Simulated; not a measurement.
## Equation of state of chromium, omega (AlB2-type)

Method: DFT, revPBE, plane waves (420 eV) with PAW, scalar-relativistic. (PAW data from PBE, frozen cores regenerated.)

The cell is scaled uniformly from the relaxed one, with fractional coordinates and shape fixed. Energies are extrapolated to zero smearing, pressures are those at the given smearing. Magnetic state: spin not included. Spin polarisation is off; a magnetic state may lie lower.

```tsv
V (Å³/atom)	E − E₀ (meV/atom)	P (GPa)
10.592	149.6	37.70
11.073	61.0	22.44
11.555	13.8	10.08
12.036	0.0	0.06
12.518	13.4	-8.07
12.999	48.8	-14.66
13.480	102.2	-19.98
```

Fit a third-order Birch-Murnaghan equation.

V₀ = 12.02 Å³/atom, B₀ = 226 GPa, B₀′ = 4.2.

Timing: 7 timed runs behind this (revPBE equation of state; inputs of 3 atoms) needed 2.6 to 4.8 s of wall time each (median 3.1 s), on 2 threads of Arm Neoverse V1. The hosts were shared, and the program was a development build.
